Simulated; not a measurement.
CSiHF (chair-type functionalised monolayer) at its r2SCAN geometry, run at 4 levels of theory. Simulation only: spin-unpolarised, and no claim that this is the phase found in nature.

The LDA input:
```yaml
crystal:
  lattice:
    - [3.1037832881, 0.0, 0.0]
    - [-1.5518916441, 2.6879551753, 0.0]
    - [0.0, 0.0, 30.070266664]
  atoms:
    - { symbol: C, position: [0.3333333333, 0.6666666667, 0.3420151753] }
    - { symbol: Si, position: [0.6666666667, 0.3333333333, 0.3235305619] }
    - { symbol: H, position: [0.3333333333, 0.6666666667, 0.3786283182] }
    - { symbol: F, position: [0.6666666667, 0.3333333333, 0.2709356656] }
  periodic: [true, true, false]
kpoints:
  mp_grid: { grid: [12, 12, 1] }
  band_path:
    path: [[0.0, 0.0, 0.0], [0.5, 0.0, 0.0], [0.3333333333, 0.3333333333, 0.0]]
    npoints: 1
hamiltonian:
  xc: lda
scf:
  occupations: { method: fixed }
  n_extra_bands: 5
output:
  forces: true
  stress: true
  eigenvalues: true
```

Main results, then, where recorded, the levels near the gap in eV from the Fermi energy (columns number the bands from 0), one row a point of the path (Γ, M, K):
```
Crystal: 4 atoms, lattice volume = 250.871 Å³
Symmetry: 6 space group operations
Space group: P3m1 (ITA 156)
```
```
Basis set: ecut = 420 eV, 4853 PW (Γ)
k-points: 19 of 144 (time reversal used)
SCF converged after 8 iterations
Free energy (F): -1662.516229 eV
Fermi energy:    -6.627402 eV
--- Forces (eV/Å), atoms counted from 1 ---
  atom   1  C       0.00000      0.00000    -0.37412
  atom   2  Si      0.00000      0.00000    -0.00967
  atom   3  H       0.00000      0.00000      0.25839
  atom   4  F       0.00000      0.00000      0.12535
--- 2D stress c σ (N/m, compression-positive) ---
       -1.207288       0.000000       0.000000
        0.000000      -1.207288       0.000000
        0.000000       0.000000       0.000000
  P = ½ c Tr σ = -1.2073 N/m
```
```tsv
band_5	band_6	band_7	band_8	band_9	band_10
-3.227	0.000	0.000	3.559	4.774	5.390
-3.681	-2.909	-1.348	4.287	6.189	7.707
-4.316	-3.183	-2.629	6.636	6.931	8.573
```

The LDA gap is direct at Γ: 3.56 eV.

r2SCANh. Against the first input these blocks differ (the band path and keys that only write files left aside):
```yaml
kpoints:
  mp_grid: { grid: [6, 6, 1] }
hamiltonian:
  xc: r2scanh
```

```
Basis set: ecut = 500 eV, 6433 PW (Γ)
k-points: 7 of 36 (time reversal used)
Exchange kernel: α = 0.1000, full range, Wigner–Seitz truncation, v(0) = 14444.5001 eV·Å³, q-mesh 6×6×1
hybrid outer 1: dexx = +1.917e-4 eV, tail = 2.77e-7 eV
hybrid outer 2: dexx = +3.424e-9 eV, tail = 6.09e-10 eV, Δε = 5.92e-4 eV, ΔF = 1.19e-3 eV/Å
hybrid SCF converged: 2 outer / 11 inner (+3 warm-up)
Free energy (F): -1718.024320 eV
Fermi energy:    -7.101052 eV
--- Forces (eV/Å), atoms counted from 1 ---
  atom   1  C       0.00000      0.00000      0.00829
  atom   2  Si      0.00000      0.00000    -0.14368
  atom   3  H       0.00000      0.00000    -0.06122
  atom   4  F       0.00000      0.00000      0.19692
--- 2D stress c σ (N/m, compression-positive) ---
       -0.306443       0.000000       0.000000
        0.000000      -0.306443       0.000000
        0.000000       0.000000       0.000000
  P = ½ c Tr σ = -0.3064 N/m
```
```tsv
band_5	band_6	band_7	band_8	band_9	band_10
-3.807	0.000	0.000	4.673	5.374	6.391
-4.230	-3.328	-1.494	5.588	7.701	9.109
-4.714	-3.593	-3.061	8.213	8.455	10.034
```

r2SCANh gives a direct gap of 4.67 eV at Γ. The mean stress, -0.3 N/m, is small, and the program warns that its thresholds are loose for a hybrid's stress.

PBE0. Against the first input these blocks differ (the band path and keys that only write files left aside):
```yaml
kpoints:
  mp_grid: { grid: [6, 6, 1] }
hamiltonian:
  xc: pbe0
```

```
Basis set: ecut = 420 eV, 4853 PW (Γ)
k-points: 7 of 36 (time reversal used)
Exchange kernel: α = 0.2500, full range, Wigner–Seitz truncation, v(0) = 14444.5001 eV·Å³, q-mesh 6×6×1
hybrid outer 1: dexx = +6.741e-3 eV, tail = 9.92e-6 eV
hybrid outer 2: dexx = +3.284e-7 eV, tail = 9.13e-9 eV, Δε = 1.71e-3 eV, ΔF = 1.53e-2 eV/Å
hybrid outer 3: dexx = +2.676e-10 eV, tail = 2.24e-10 eV, Δε = 8.09e-5 eV, ΔF = 2.96e-4 eV/Å
hybrid SCF converged: 3 outer / 14 inner (+3 warm-up)
Free energy (F): -1713.377324 eV
Fermi energy:    -7.598672 eV
--- Forces (eV/Å), atoms counted from 1 ---
  atom   1  C       0.00000      0.00000      0.04364
  atom   2  Si      0.00000      0.00000    -0.13990
  atom   3  H       0.00000      0.00000    -0.02547
  atom   4  F       0.00000      0.00000      0.12181
--- 2D stress c σ (N/m, compression-positive) ---
        0.129727       0.000000       0.000000
        0.000000       0.129727       0.000000
        0.000000       0.000000       0.000000
  P = ½ c Tr σ = 0.1297 N/m
```
```tsv
band_5	band_6	band_7	band_8	band_9	band_10
-4.068	0.000	0.000	5.008	5.802	6.875
-4.491	-3.453	-1.535	6.343	8.323	9.559
-4.890	-3.764	-3.187	8.888	9.180	10.601
```

PBE0 gives a direct gap of 5.01 eV at Γ. The mean stress, +0.1 N/m, is small, and the program warns that its thresholds are loose for a hybrid's stress.

Task: In the first input these blocks are replaced (the band path and keys that only write files left aside):
```yaml
kpoints:
  mp_grid: { grid: [6, 6, 1] }
hamiltonian:
  xc: hf
```
What comes out?

Result:
```
Basis set: ecut = 420 eV, 4853 PW (Γ)
k-points: 7 of 36 (time reversal used)
Exchange kernel: α = 1.0000, full range, Wigner–Seitz truncation, v(0) = 14444.5001 eV·Å³, q-mesh 6×6×1
hybrid outer 1: dexx = +3.444e-1 eV, tail = 1.68e-3 eV
hybrid outer 2: dexx = +2.704e-4 eV, tail = 4.51e-5 eV, Δε = 2.67e-2 eV, ΔF = 2.18e-1 eV/Å
hybrid outer 3: dexx = +5.367e-6 eV, tail = 5.68e-7 eV, Δε = 2.67e-3 eV, ΔF = 1.97e-2 eV/Å
hybrid outer 4: dexx = +7.698e-8 eV, tail = 5.65e-9 eV, Δε = 3.86e-4 eV, ΔF = 2.12e-3 eV/Å
hybrid outer 5: dexx = +1.039e-9 eV, tail = 3.74e-10 eV, Δε = 5.29e-5 eV, ΔF = 2.17e-4 eV/Å
hybrid SCF converged: 5 outer / 27 inner (+4 warm-up)
Free energy (F): -1686.618251 eV
Fermi energy:    -10.362338 eV
--- Forces (eV/Å), atoms counted from 1 ---
  atom   1  C       0.00000      0.00000      0.20607
  atom   2  Si      0.00000      0.00000    -0.98730
  atom   3  H       0.00000      0.00000    -0.27759
  atom   4  F       0.00000      0.00000      1.05887
--- 2D stress c σ (N/m, compression-positive) ---
        0.924639       0.000000       0.000000
        0.000000       0.924639       0.000000
        0.000000       0.000000       0.000000
  P = ½ c Tr σ = 0.9246 N/m
```
```tsv
band_5	band_6	band_7	band_8	band_9	band_10
-6.080	0.000	0.000	8.079	8.818	10.024
-7.071	-4.672	-1.960	12.543	13.248	13.294
-6.446	-5.138	-4.407	14.667	14.809	14.984
```
Hartree-Fock gives a direct gap of 8.08 eV at Γ. With the atoms held, the mean in-plane stress is +0.9 N/m (compression positive). The stress of a hybrid is loosely converged here.

The hybrids run on coarser meshes, which limits their stresses and small splittings of levels.

Totals of different functionals can't be compared.

Run times: 7 timed runs behind this (inputs of 4 atoms) took 3.2 to 90 s of wall time each (median 21 s), on 4 threads of Arm Neoverse V2. For example: LDA single point, 3.2 s; PBE band structure, 4.4 s; PBE relaxation, 17 s; r2SCAN relaxation, 21 s; PBE0 single point, 54 s; r2SCANh single point, 66 s. Launch command: `dft run input.yaml --threads 4 --pin off --max-ram 5529MiB --backend cpu --events-out ev --progress --plain --runs-dir out`. Each time covers all that its run computed. The hosts were shared, and the program was a development build.
